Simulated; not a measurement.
# SnSe: a single-point run

Aim: a sound single-point run of SnSe. The structure is shown as the input types it. The cell is built on a prototype (CsCl type) and needn't be the phase found in nature.

Program: an electronic-structure code. Level of theory: density functional or hybrid calculation with the settings of its input, plane waves (as first typed). These are calculated values, not measurements.

4 further runs of the same task are left out: 1 for a known fault of the program, 3 that didn't finish.

## Step 1: Starting point

It takes space group Pm-3m (No. 221, cubic). Conventional cell: a = 3.665 Å, b = 3.665 Å, c = 3.665 Å, α = 90.00°, β = 90.00°, γ = 90.00°. Sn (site symmetry m-3m) has 8 Se at 3.17 Å as nearest neighbours. Around Se (site symmetry m-3m) lie 8 Sn at 3.17 Å.

As a file:

```xyz
2
Lattice="3.6654 0.0000 0.0000 0.0000 3.6654 0.0000 0.0000 0.0000 3.6654" Properties=species:S:1:pos:R:3 pbc="T T T"
Sn    0.0000    0.0000    0.0000
Se    1.8327    1.8327    1.8327
```

## Step 2: The run

Contents of input.yaml:

```yaml
crystal:
  lattice:
    - [3.6653564515, 0.0, 0.0]
    - [0.0, 3.6653564515, 0.0]
    - [0.0, 0.0, 3.6653564515]
  atoms:
    - { symbol: Sn, position: [0.0, 0.0, 0.0] }
    - { symbol: Se, position: [0.5, 0.5, 0.5] }
kpoints:
  mp_grid: { grid: [4, 4, 4] }
hamiltonian:
  xc: hse06
scf:
  occupations: { method: fermi_dirac, width: 0.02 }
  n_extra_bands: 4
  max_iter: 100
output:
  forces: true
  stress: true
  eigenvalues: true
basis:
  ecutwfc: 160
```

Launch:

```sh
> dft run input.yaml --threads 4 --pin off --max-ram 3686MiB --backend cpu --events-out ev --progress --plain --runs-dir out
```

What happens when this is run?

This run ends as converged, with warnings (cutoff below recommended, filled band counts differ across k points, stress exchange threshold loose). Its log warns: «basis.ecutwfc = 160 eV is below the records' recommended 420 eV ...»

In the input, basis.ecutwfc is 160. The cutoff lies far under what these potentials need. The potentials' recommended cutoff is 420 eV.

Run again and compare: delete basis.ecutwfc (the default then holds).

Of two timed runs behind this (inputs of 2 atoms), the shorter took 15 s of wall time and the longer 30 s, on 4 threads (processor not recorded). For example: HSE06 single point, 30 s. The program was a development build.
